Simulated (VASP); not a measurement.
Here is a VASP 6.6.1 calculation.

POSCAR

```
BeBr2
1.0
    3.4853279169      0.0000000000      0.0000000000
   -1.7426639584      3.0183825166      0.0000000000
    0.0000000000      0.0000000000      6.0996844976
Be Br
1 2
Direct
    0.0000000000      0.0000000000      0.0000000000
    0.3333333333      0.6666666667      0.2239918813
    0.6666666667      0.3333333333      0.7760081187
```

The input INCAR.step1:

```
SYSTEM = BeBr2
PREC = Accurate
ENCUT = 520
ISMEAR = 0
SIGMA = 0.01
LREAL = .False.
LASPH = .True.
NELM = 60
NBANDS = 15
GGA = PE
ALGO = Normal
EDIFF = 1E-4
LWAVE = .True.
LCHARG = .False.
```

INCAR.step2

```
SYSTEM = BeBr2
PREC = Accurate
ENCUT = 520
EDIFF = 1E-6
ISMEAR = 0
SIGMA = 0.01
LREAL = .False.
LASPH = .True.
NELM = 60
ALGO = Normal
ISIF = 2
LWAVE = .False.
LCHARG = .True.
METAGGA = R2SCAN
LMIXTAU = .True.
LELF = .True.
LVHAR = .True.
NBANDS = 15
ISTART = 1
```

The input KPOINTS:

```
regular mesh
0
Gamma
  6 6 4
  0 0 0
```

Potentials or basis: VASP PAW PBE potentials, release 64 (Be, Br).

Command:

```sh
$ cat potpaw_PBE.64/Be/POTCAR potpaw_PBE.64/Br/POTCAR > POTCAR
$ cp INCAR.step1 INCAR
$ mpirun -np 1 vasp_std > vasp.out
$ cp INCAR.step2 INCAR
$ mpirun -np 1 vasp_std > vasp.out
```

Predict the pressure.

0.8 GPa.

Estimate the largest force.

0.040 eV/Å.

Estimate the band gap on the k mesh.

4.84 eV, indirect (least direct gap 5.34 eV).

Forces on the atoms (eV/Å):
```
Be   0.000  0.000  0.000
Br   0.000  0.000 -0.040
Br   0.000  0.000  0.040
```

Caveat: the PAW data sets were made with another functional, which shifts forces and pressure a little. A k mesh can miss the band edges.

The r2SCAN single point behind this (3 atoms in its input) took 48 s of wall time on one MPI rank of Intel Xeon 6975P-C (Granite Rapids). The host was shared with other jobs, which can slow a run.
